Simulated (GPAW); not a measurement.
Crystal: CuO.

```
Cu O
1.0
     2.83633    0.00000    0.00000
    -1.41816    2.45633    0.00000
     0.00000    0.00000    2.76811
Cu O
1 1
Direct
  0.00000 0.00000 0.00000
  0.66667 0.33333 0.50000
```

Measurements of this composition are mostly on another form, of space group No. 15.

Base run:

- Program: GPAW 26.7.0
- Functional: PBE
- Potentials or basis: GPAW PAW data sets (gpaw-data 1.2.1)
- Cutoff: 800 eV
- Basis: pw
- k mesh: 8 × 8 × 7
- Occupations: fermi-dirac, width 0.05 eV
- Spin: no spin polarisation

Its results: pressure 0.7 GPa.

**Question.** The run is repeated on the same cell with these changes: functional from PBE to SCAN. What comes out?

**Answer.** Pressure -7.2 GPa.

Caveats: an odd number of electrons without spin polarisation forces a metal; a magnetic or distorted state may lie lower; the run has no spin polarisation; the PAW data sets were made with another functional, which shifts forces and pressure a little (some runs).

Not every run made on this cell is shown here.

Wall times with 2 atoms in the input: PBE band structure, 43 s; SCAN band structure, 93 s. They ran on one thread of Intel Xeon Platinum 8259CL (Skylake/Cascade Lake). The times give a sense of scale, and aren't a controlled comparison. The hosts were shared with other jobs, which can slow a run.
